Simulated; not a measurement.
Two states of CuO

```xyz
4
Lattice="4.1970 2.0985 2.0985 2.0985 4.1970 2.0985 2.0985 2.0985 4.1970" Properties=species:S:1:pos:R:3 pbc="T T T"
Cu    0.0000    0.0000    0.0000
Cu    4.1970    4.1970    4.1970
O     2.0985    2.0985    2.0985
O     6.2955    6.2955    6.2955
```

The numbers come from plane-wave PAW DFT: r2SCAN, with U_eff = 4.43 eV on Cu d (all-electron-ortho-atomic projectors), 500 eV, 7×7×7 Γ-centred k points, fermi-dirac occupations (width 0.1 eV). Nothing was relaxed.

State A: Cu1 up, Cu2 up (collinear spin). State B: Cu1 up, Cu2 down (collinear spin).

Task: Which state is lower, and how do they differ?

Result: State A is lower by 4.6 meV an atom at zero smearing.

| state | free energy (meV/atom) | largest moment in a small sphere (μB) | net moment (μB/cell) | gap on mesh (eV) | pressure (GPa) | largest force (eV/Å) |
| --- | --- | --- | --- | --- | --- | --- |
| A | 0.0 | 0.72 | 2.00 | 0.22 | 3.4 | 1.59 |
| B | 4.8 | 0.70 | 0.00 | 0.62 | 3.4 | 1.71 |

Origin: a known structure type with other elements, at an estimated volume, so it need not be a known compound. Caveats: the state breaks the symmetry of the cell; atoms or cell far from equilibrium; the gap is not wide against the smearing; an odd or shifted mesh can miss the band edges, so this level's true gap may be smaller.

Timing: of two timed runs behind this (inputs of 4 atoms), the shorter took 2.7 min of wall time and the longer 4.3 min, on one thread (processor not recorded). The program was a development build.
